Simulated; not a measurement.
**Energy, volume and coordination in As2Se**

All numbers below come from DFT PBE, scalar-relativistic, plane waves, PAW. All cells share a 420 eV cutoff and Γ-centred k meshes spaced at most about 0.3 Å⁻¹ (about 0.25 or finer for metals, 2π included). No spin polarisation.

All energies are static (0 K, no zero-point motion). Rows are sorted by volume; energies count from the lowest form computed. Coordination counts Se atoms around As (those within 1.25 times the shortest such distance or 1.15 times the sum of covalent radii, 1.27 where that leaves under three; the shortest distance is added where it exceeds 1.18 times the sum of covalent radii; a slash parts the counts of unlike sites). The table shows 6 of 16 forms computed.

```
row                        form             source  atoms                    coordination  V (Å³/atom)  gap on mesh (eV)  ΔE (meV/atom)
  1                    I4_1/amd  Materials Project      6                            As 2         22.1                 0            134
  2                       P-4m2           invented      3                            As 2         23.1                 0            344
  3   anti-fluorite type, Fm-3m           invented      3                 As 4 from 2.8 Å         23.3                 0            700
  4                       P-3m1           invented      9  As 3 from 3.7 Å/3 from 4.9 Å/6         24.1                 0              0
  5  anti-rutile type, P4_2/mnm           invented      6                            As 3         24.9                 0            777
  6                        Pmmn           invented      6                            As 1         30.2                 0              ?
```

The cell of row 6:

```cif
data_structure
_symmetry_space_group_name_H-M 'P 1'
_symmetry_Int_Tables_number 1
_cell_length_a 3.7551
_cell_length_b 9.8215
_cell_length_c 4.9205
_cell_angle_alpha 90.000
_cell_angle_beta 90.000
_cell_angle_gamma 90.000
_cell_volume 181.47
loop_
_atom_site_label
_atom_site_type_symbol
_atom_site_fract_x
_atom_site_fract_y
_atom_site_fract_z
_atom_site_occupancy
As1 As 0.50000 0.31476 0.88397 1
As2 As 0.50000 0.68524 0.88397 1
As3 As 0.00000 0.81476 0.11603 1
As4 As 0.00000 0.18524 0.11603 1
Se1 Se 0.50000 0.50000 0.20987 1
Se2 Se 0.00000 0.00000 0.79013 1
```

Question: Estimate the missing energy, and say where the row ranks.

Answer: 37 meV/atom, which puts it above row 4 and below row 1. Counting Se atoms around As, row 6 has As 1 and the lowest form (row 4) has As 3 from 3.7 Å/3 from 4.9 Å/6. Row 6 holds As–As chains (shortest 2.54 Å); the lowest form (row 4) holds As–As nets (shortest 2.55 Å).

The lowest form is an invented cell; the lowest one relaxed from a database has space group I4_1/amd (No. 141) and lies 134 meV/atom higher.

No dispersion correction is applied, so the spacing and binding between layers, chains or molecules are poorly described (P-3m1, Pmmn), and this can change margins and order among such cells. Cells relaxed within their symmetry can be saddle points. Some candidate types were left out of the draw beforehand, so a known form may be missing.

Row 6 lies low because its connectivity suits both elements. Each As bonds to two As and one Se, and each Se bridges two As, so the usual valences are met and lone pairs remain on both. The anti-fluorite and anti-rutile forms, at 700 and 777 meV/atom, instead surround Se with many As neighbours, an arrangement suited to ionic compounds but not to two elements of such similar electronegativity. The three Se around As in row 5 show that a favourable count at As alone is not enough.

Row 4 follows another pattern: its counts and As–As nets suggest arsenic-like layers alternating with selenide slabs in which As has six Se neighbours, probably held by delocalised p bonding. Satisfied two-centre bonds are therefore not the only route to low energy. The zero gap of row 6 is unexpected for such a valence-satisfied network and probably reflects PBE's tendency to underestimate gaps. The ranking doesn't show whether any form would resist separation into arsenic and a selenium-richer selenide.
